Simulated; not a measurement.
A 12-atom cell of HfTiO4 built on monoclinic HfO2 (relaxed group P-1): a band-structure calculation in a plane-wave code (PBE). Cell and atoms come from a relaxation with r2SCAN.

```yaml
crystal:
  lattice:
    - [5.0136474395, 0.1775497561, 0.2019179236]
    - [0.1822678104, 4.8744076864, 0.1276979464]
    - [-0.650181365, 0.0912862655, 5.3128375657]
  atoms:
    - { symbol: Hf, position: [0.2800634641, 0.4752932887, 0.7184327588] }
    - { symbol: Ti, position: [0.7572634313, 0.9731273059, 0.8089505981] }
    - { symbol: Hf, position: [0.7199365359, 0.5247067113, 0.2815672412] }
    - { symbol: Ti, position: [0.2427365687, 0.0268726941, 0.1910494019] }
    - { symbol: O, position: [0.4760146708, 0.7557593066, 0.9371504943] }
    - { symbol: O, position: [0.5914542736, 0.2526693621, 0.5779181634] }
    - { symbol: O, position: [0.5239853292, 0.2442406934, 0.0628495057] }
    - { symbol: O, position: [0.4085457264, 0.7473306379, 0.4220818366] }
    - { symbol: O, position: [0.0831064827, 0.2819176833, 0.3826066226] }
    - { symbol: O, position: [0.9566493967, 0.7909574272, 0.1149920945] }
    - { symbol: O, position: [0.9168935173, 0.7180823167, 0.6173933774] }
    - { symbol: O, position: [0.0433506033, 0.2090425728, 0.8850079055] }
kpoints:
  mp_grid: { grid: [6, 6, 6] }
  band_path:
    path:
      - [[0.0, 0.0, 0.0], [1.061635404063e-18, 0.5, -1.332295995262e-18]]
      - [[-1.149635877485e-18, 3.808373577778e-19, -0.5], [0.0, 0.0, 0.0], [-0.5, -3.205726592098e-19, 1.017616308337e-16]]
      - [[-0.5, -0.5, 0.5], [0.0, 0.0, 0.0], [-0.5, 9.8492390115e-19, 0.5]]
      - [[-0.5, -0.5, 1.045437711573e-16], [0.0, 0.0, 0.0], [4.743847328937e-18, 0.5, 0.5]]
    npoints: 10
hamiltonian:
  xc: pbe
scf:
  occupations: { method: fermi_dirac, width: 0.02 }
  n_extra_bands: 7
output:
  forces: true
  stress: true
  eigenvalues: true
```

The output follows, shortened, with numbered blanks.
```
scf.n_extra_bands = 7 over 62 filled bands (N_el = 124.0): the run solves 69 bands
Pseudopotential: Hf, paw, valence charge 26, recommended cutoff 420 eV (normal)
Pseudopotential: Ti, paw, valence charge 12, recommended cutoff 420 eV (normal)
Pseudopotential: O, paw, valence charge 6, recommended cutoff 420 eV (normal)
Functional definition: PBE
Crystal: 12 atoms, lattice volume = 130.236 Å³
Basis set: ecut = 420 eV, 2519 PW (Γ)
Symmetry: 2 space group operations
Space group: P-1 (ITA 2)
k-points: 112 of 216
SCF converged after 9 iterations
Free energy (F): -41000.499670 eV
[1]
--- Forces (eV/Å), atoms counted from 1 ---
  atom   1  Hf      0.00799      0.00600      0.07528
  atom   2  Ti    -0.04645    -0.00282    -0.01330
  atom   3  Hf    -0.00799    -0.00600    -0.07528
  atom   4  Ti      0.04645      0.00282      0.01330
  atom   5  O     -0.02138      0.02296      0.03163
  atom   6  O       0.06095    -0.05314    -0.07176
  atom   7  O       0.02138    -0.02296    -0.03163
  atom   8  O     -0.06095      0.05314      0.07176
  atom   9  O     -0.01359      0.00338      0.06303
  atom  10  O       0.05307    -0.03024      0.03421
  atom  11  O       0.01359    -0.00338    -0.06303
  atom  12  O     -0.05307      0.03024    -0.03421
--- Stress (GPa, compression-positive) ---
[2]
--- Band table (eV; the first three rows and the last of 112) ---
[3]
```

The rows of the band table are 0: (0, 0, 0) = Γ, 1: (0, 0, 1/6), 2: (0, 0, 1/3), 111: (-1/2, -1/2, -1/2) = R₂.

Task: What stood in the gaps? They hold the stress, the Fermi energy and the band table.

Result:
```
[1]
Fermi energy:    13.308131 eV
[2]
        5.454971       0.000949      -0.041096
        0.000950       5.492279      -0.004384
       -0.041096      -0.004384       5.388502
  P = ⅓ Tr σ = 5.4453 GPa (54.453 kbar)
[3]
  k-point 0: bands = […, 11.0229, 11.0375, 11.4534, 11.5465, 11.5858, 11.6406, 15.0206, 15.2208, 15.4194, 15.5373, …]
  k-point 1: bands = […, 10.8775, 10.9241, 11.2752, 11.3950, 11.5024, 11.6132, 15.0242, 15.2827, 15.4250, 15.5194, …]
  k-point 2: bands = […, 10.6632, 10.7362, 11.0040, 11.0800, 11.4773, 11.5344, 15.0498, 15.3561, 15.4200, 15.5306, …]
  k-point 111: bands = […, 10.4504, 10.7271, 10.8534, 10.9389, 11.0340, 11.2172, 15.0154, 15.0574, 15.3189, 15.7365, …]
```
The trailing digits, and the zero of the energies, depend on the potentials and thresholds.

It took 12 s on 1 × NVIDIA H100 80GB HBM3 with 2 threads of AMD EPYC 7R13 Processor (Zen 3), with other jobs on the host, load about 2.8 per core; peak host memory 1.3 GiB.

All values are calculated for a non-magnetic cell, which may be hypothetical.

No spin-orbit coupling is included; it can move band edges with weight on the heavy atoms by tenths of an eV.
